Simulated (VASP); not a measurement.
# ThSi3 (Pm-3m) in VASP: further runs, part 2 of 2

VASP 6.6.1. The steps go on from the part before.

**4. Single point, PBE**

This run uses another cell than the first one, of 19.20 Å³/atom, 0.806 times its volume.

The input, INCAR:

```
SYSTEM = ThSi3
PREC     = Accurate       ! precision mode
ENCUT    = 520            ! plane-wave cutoff, eV
EDIFF    = 1E-6           ! SCF threshold, eV
ISMEAR   = 0              ! smearing method
SIGMA    = 0.05           ! smearing width, eV
LREAL    = .FALSE.        ! projectors in reciprocal space
LASPH    = .TRUE.         ! aspherical terms in the spheres
NELM     = 60             ! most SCF steps
ALGO     = Fast           ! electronic algorithm
ISIF     = 2              ! what is computed and relaxed
LWAVE    = .FALSE.        ! write WAVECAR
LCHARG   = .TRUE.         ! write CHGCAR
GGA      = PE             ! functional
LELF     = .TRUE.         ! ELF
LVHAR    = .TRUE.       
NBANDS   = 20             ! bands
```

The input, KPOINTS:

```
regular mesh
0
G
  8 8 8
  0 0 0
```

The input, POSCAR:

```
ThSi3
1.0
    4.2507215873      0.0000000000      0.0000000000
    0.0000000000      4.2507215873      0.0000000000
    0.0000000000      0.0000000000      4.2507215873
Th Si
1 3
Direct
    0.0000000000      0.0000000000      0.0000000000
    0.0000000000      0.5000000000      0.5000000000
    0.5000000000      0.5000000000      0.0000000000
    0.5000000000      0.0000000000      0.5000000000
```

Potentials or basis: VASP PAW PBE potentials, release 64 (Th, Si).

Launch:

```
cat potpaw_PBE.64/Th/POTCAR potpaw_PBE.64/Si/POTCAR > POTCAR
mpirun -np 1 vasp_std > vasp.out
```

OUTCAR:

```text
SYSTEM = ThSi3
   PREC = Accurate
   ENCUT = 520
   EDIFF = 1E-6
   ISMEAR = 0
   LREAL = .FALSE.
   LASPH = .TRUE.
   NELM = 60
   ISIF = 2
   GGA = PE

 ion  position               nearest neighbor table
   1  0.000  0.000  0.000-   2 3.01   3 3.01   4 3.01   2 3.01   4 3.01   2 3.01   3 3.01   2 3.01
                             3 3.01   4 3.01   4 3.01   3 3.01
   2  0.000  0.500  0.500-   1 3.01   3 3.01   4 3.01   1 3.01   3 3.01   1 3.01   4 3.01   1 3.01
                             3 3.01   4 3.01   3 3.01   4 3.01
   3  0.500  0.500  0.000-   1 3.01   2 3.01   4 3.01   2 3.01   4 3.01   1 3.01   4 3.01   4 3.01
                             1 3.01   2 3.01   2 3.01   1 3.01
   4  0.500  0.000  0.500-   1 3.01   2 3.01   3 3.01   1 3.01   3 3.01   2 3.01   3 3.01   3 3.01
[... 759 lines left out ...]
  Total        0.0589204      0.0589204      0.0589204      0.0000000     -0.0000000      0.0000000
  in kB        1.2291037      1.2291037      1.2291037      0.0000000     -0.0000000      0.0000000
  external PRESSURE =       1.2291037 kB  Pullay stress =       0.0000000 kB

 VOLUME and BASIS-vectors are now :
 -----------------------------------------------------------------------------
  energy-cutoff  :      520.00
  volume of cell :       76.80
      direct lattice vectors                 reciprocal lattice vectors
     4.250721587  0.000000000  0.000000000     0.235254175  0.000000000  0.000000000
     0.000000000  4.250721587  0.000000000     0.000000000  0.235254175  0.000000000
     0.000000000  0.000000000  4.250721587     0.000000000  0.000000000  0.235254175

 POSITION                                       TOTAL-FORCE (eV/Angst)
 -----------------------------------------------------------------------------------
      0.00000      0.00000      0.00000         0.000000      0.000000      0.000000
      0.00000      2.12536      2.12536         0.000000      0.000000      0.000000
      2.12536      2.12536      0.00000         0.000000      0.000000      0.000000
      2.12536      0.00000      2.12536         0.000000      0.000000      0.000000
 -----------------------------------------------------------------------------------
    total drift:                                0.000000      0.000000     -0.000000

  FREE ENERGIE OF THE ION-ELECTRON SYSTEM (eV)
  ---------------------------------------------------
  free  energy   TOTEN  =       -24.7986249920 eV

  energy  without entropy=      -24.7962463178  energy(sigma->0) =      -24.79743565
```

OSZICAR:

```text
N       E                     dE             d eps       ncg     rms          rms(c)
DAV:   1     0.148481661441E+03    0.14848E+03   -0.10031E+04  1400   0.109E+03
DAV:   2    -0.552493008505E+01   -0.15401E+03   -0.14907E+03  1644   0.221E+02
DAV:   3    -0.249392576741E+02   -0.19414E+02   -0.18739E+02  2076   0.692E+01
[... 17 lines left out ...]
RMM:  21    -0.247986318807E+02   -0.22737E-05   -0.47315E-06  1534   0.105E-02    0.281E-02
RMM:  22    -0.247986349721E+02   -0.30914E-05   -0.40032E-06  1555   0.102E-02    0.393E-02
RMM:  23    -0.247986297273E+02    0.52448E-05   -0.38567E-06  1687   0.105E-02    0.301E-02
RMM:  24    -0.247986259455E+02    0.37818E-05   -0.63208E-06  1839   0.122E-02    0.207E-02
RMM:  25    -0.247986249920E+02    0.95349E-06   -0.15943E-06  1322   0.864E-03
   1 F= -.24798625E+02 E0= -.24797436E+02  d E =-.237867E-02
```

Wall time 59 s (1 thread of Intel Xeon Platinum 8488C (Sapphire Rapids), shared host); peak memory 0.22 GiB.

Results:

```yaml
Free_energy: -24.7986 eV
Pressure: 0.1 GPa
Band_gap_on_the_k_mesh: none (metal or under the smearing width)
```

Levels at points of the mesh, in eV from the Fermi level:
```tsv
k point	band 8	band 9	band 10	band 11	band 12	band 13	band 14	band 15	band 16	band 17
(0.00, 0.00, 0.00)	-2.72	-2.72	-2.72	0.13	0.13	0.13	1.26	1.26	1.26	1.87
(0.50, 0.00, 0.00)	-3.55	-3.55	-3.19	-0.54	-0.54	0.29	0.90	1.96	2.45	3.12
(0.50, 0.50, 0.00)	-5.20	-2.37	-2.37	-1.01	-0.75	0.20	0.20	2.67	2.67	2.89
(0.50, 0.50, 0.50)	-5.56	-2.19	-2.19	-2.19	2.28	2.28	2.28	2.39	2.99	2.99
```

Caveat: spin-orbit coupling is left out, which moves the levels of the heavy elements.

**5. The runs side by side**

| cell | k mesh | gap on the mesh (eV) | pressure (GPa) |
| --- | --- | --- | --- |
| Pm-3m, 23.83 Å³/atom | 4 × 4 × 4 | none | -13.7 |
| Pm-3m, 19.24 Å³/atom | 8 × 8 × 8 | none | -0.2 |
| Pm-3m, 19.2 Å³/atom | 8 × 8 × 8 | none | 0.1 |

Alike in all rows: task single point; level PBE; potentials or basis VASP PAW PBE potentials, release 64 (Th, Si); no spin polarisation; cutoff (eV) 520; smearing gaussian 0.05 eV.

Every run on the cell as given and a fine mesh finds a metal.

Caveats: spin-orbit coupling is left out, which moves the levels of the heavy elements.

Absolute energies hang on the potentials; compare differences alone.
